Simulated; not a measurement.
Theory: DFT PBE, scalar-relativistic, plane waves, PAW. Settings: cutoff 420 eV, Γ-centred meshes spaced at most about 0.3 Å⁻¹, and about 0.25 Å⁻¹ or finer for metals (2π included), Gaussian smearing. No spin polarisation.

Each guess is relaxed in cell and atoms at zero pressure, on a coarse mesh first where it starts far from rest and then on a converged one. The steps can't lower the symmetry of the start, but it can rise. Energies are static (0 K, no zero-point motion).

Two unrelaxed guesses for Ge7I:

A.

Space group R-3m:H (No. 166). a = 6.374 Å, b = 6.374 Å, c = 17.745 Å, α = 90.00°, β = 90.00°, γ = 120.00°
| atom | site | symmetry | x | y | z |
| --- | --- | --- | --- | --- | --- |
| Ge | 18g | .2 | 0.3199 | 0.3333 | 0.8333 |
| Ge | 3b | -3m | 0.6667 | 0.3333 | 0.8333 |
| I | 3a | -3m | 0.0000 | 0.0000 | 0.0000 |

B.

Space group Pm-3m (No. 221). a = 5.724 Å, b = 5.724 Å, c = 5.724 Å, α = 90.00°, β = 90.00°, γ = 90.00°
```tsv
atom	site	symmetry	x	y	z
Ge	6f	4m.m	0.1704	0.5000	0.5000
Ge	1b	m-3m	0.5000	0.5000	0.5000
I	1a	m-3m	0.0000	0.0000	0.0000
```

Question: Which guess leads to the lower structure, and by how much?

Answer: A ends lower, by 0.92 eV/atom. A: R-3m at 26.0 Å³/atom → R-3m at 25.8 Å³/atom; B: Pm-3m at 23.4 Å³/atom → Pm-3m at 54.4 Å³/atom. Counting Ge atoms around I (those within 1.25 times the shortest such distance or 1.15 times the sum of covalent radii; a plus sign parts nearer from farther groups; the shortest distance is added where it is long for a bond), the end of A has I 2+12 from 3.3 Å and the end of B has I 24+8 from 5.5 Å. The end of A holds Ge–Ge chains (shortest 2.55 Å); the end of B holds Ge–Ge units of three or more atoms (shortest 2.44 Å). End of A. Conventional cell: a = 10.457 Å, c = 6.549 Å. Ge on a site of symmetry 2 is surrounded by 2 Ge at 2.55 Å and 3 Ge at 2.72 Å; Ge on a site of symmetry -3m has 6 Ge at 2.72 Å and 2 I at 3.27 Å; I is surrounded by 2 Ge at 3.27 Å and 12 Ge at 4.07 Å. End of B. Conventional cell: a = 7.577 Å. Ge on a site of symmetry 4mm has 1 Ge at 2.44 Å, 1 Ge at 2.71 Å, 4 Ge at 3.44 Å, 1 Ge at 4.87 Å, 1 Ge at 5.14 Å and 4 I at 5.53 Å; Ge on a site of symmetry m-3m is surrounded by 6 Ge at 2.44 Å; I is surrounded by 24 Ge at 5.53 Å (long contacts).

Ends held by symmetry can be saddle points. Even the lowest of the cells shown lies +0.23 eV/atom against the elements. These runs have no spin–orbit coupling, which can matter for I.

Some types were kept out of the candidates beforehand, so the set may lack a known form.
